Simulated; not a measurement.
All numbers below come from DFT PBE, scalar-relativistic, plane waves, PAW. All cells share a 420 eV cutoff and Γ-centred k meshes spaced at most about 0.3 Å⁻¹ (about 0.25 or finer for metals, 2π included). No spin polarisation.

The zero of energy is the elements' standard structures at the same level; no fitted shifts are applied.

All energies are static (0 K, no zero-point motion).

Other known phases may be missing.

Question: Which compounds of Ba and Zr are stable? The compositions tried were Ba3Zr, Ba2Zr, BaZr, BaZr2, BaZr3.

Answer: Not one of these. All lie above the elements, the nearest, BaZr2, by 0.437 eV/atom.
